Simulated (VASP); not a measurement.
Set up this calculation in VASP 6.6.1, as the native input.

- Task: single point
- Functional: PBE
- Dispersion: D3(BJ)
- Potentials or basis: VASP PAW PBE potentials, release 64 (Zr_sv, S)
- Cutoff: 520 eV
- k mesh: 9 × 9 × 1
- Occupations: gaussian, width 0.05 eV
- Spin: no spin polarisation
- Dipole correction: yes
- Further INCAR settings: ALGO = Normal; EDIFF = 1e-06; NBANDS = 33

The structure of ZrS2 lies in POSCAR:

```
ZrS2
1.0
    3.5414308654      0.0000000000      0.0000000000
   -1.7707154327      3.0669690952      0.0000000000
    0.0000000000      0.0000000000     23.8027963445
Zr S
2 4
Direct
    0.0000000000      0.0000000000      0.2552514838
    0.3333333333      0.6666666667      0.5363696380
    0.3333333333      0.6666666667      0.3214495499
    0.3333333333      0.6666666667      0.1890534177
    0.6666666667      1.3333333333      0.6025677041
    0.6666666667      1.3333333333      0.4701715719
```

The cell was built by a generator and needn't be a form met in nature.

The cell isn't the ideal one: upper layer slid by (2/6, 4/6) of the cell.

One way to write it, as run:

INCAR

```
  PREC = Accurate
  ENCUT = 520
  EDIFF = 1E-6
  ISMEAR = 0
  SIGMA = 0.05
  LREAL = False
  LASPH = True
  NELM = 80
  ALGO = Normal
  ISIF = 2
  LWAVE = False
  LCHARG = False
  LDIPOL = True
  IDIPOL = 3
  DIPOL = 0.5 0.5 0.396
  GGA = PE
  IVDW = 12
  NBANDS = 33
```

KPOINTS

```
Automatic mesh
0
Gamma
  9 9 1
```

Potentials or basis: VASP PAW PBE potentials, release 64 (Zr_sv, S).

Command:

```console
$ cat potpaw_PBE.64/Zr_sv/POTCAR potpaw_PBE.64/S/POTCAR > POTCAR
$ mpirun -np 1 vasp_std > vasp.out
```

It gave:

```json
{
  "Largest force": "0.065 eV/Å",
  "Band gap on the k mesh": "0.86 eV, indirect (least direct gap 1.16 eV)",
  "Dispersion energy per atom": "-0.288 eV"
}
```

It took 110 s on 1 thread of Intel(R) Xeon(R) Platinum 8488C (Sapphire Rapids), with other jobs on the host, peak memory 0.41 GiB.
